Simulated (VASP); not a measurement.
A run of VASP 6.6.1 is set up as follows.

File INCAR:

```
  PREC = Accurate
  ENCUT = 520
  EDIFF = 1E-6
  ISMEAR = -1
  SIGMA = 0.02
  LREAL = False
  LASPH = True
  NELM = 60
  ALGO = Fast
  ISIF = 2
  LWAVE = False
  LCHARG = True
  GGA = PE
  LELF = True
  LVHAR = True
  NBANDS = 16
```

KPOINTS

```
regular mesh
0
Gamma
  8 8 8
```

The input POSCAR:

```
HgO
1.0
    0.0000000000      2.6184591209      2.6088065367
    2.6184591209      0.0000000000      2.6088065367
    2.6184591209      2.6184591209      0.0000000000
Hg O
1 1
Direct
    0.0000000000      0.0000000000      0.0000000000
    0.2500000000      0.2500000000      0.2500000000
```

Potentials or basis: VASP PAW PBE potentials, release 64 (Hg, O).

Run with:

```sh
$ cat potpaw_PBE.64/Hg/POTCAR potpaw_PBE.64/O/POTCAR > POTCAR
$ mpirun -np 1 vasp_std > vasp.out
```

**Question.** Predict the band gap on the k mesh.

**Answer.** None (metal or under the smearing width).

**Question.** Estimate the pressure.

**Answer.** 4.0 GPa.

The run has no spin-orbit coupling, so splittings on Hg are missing.

Time and hardware: the PBE single point behind this (2 atoms in its input) took 27 s on one MPI rank of Intel Xeon Platinum 8375C (Ice Lake). The host was shared with other jobs.
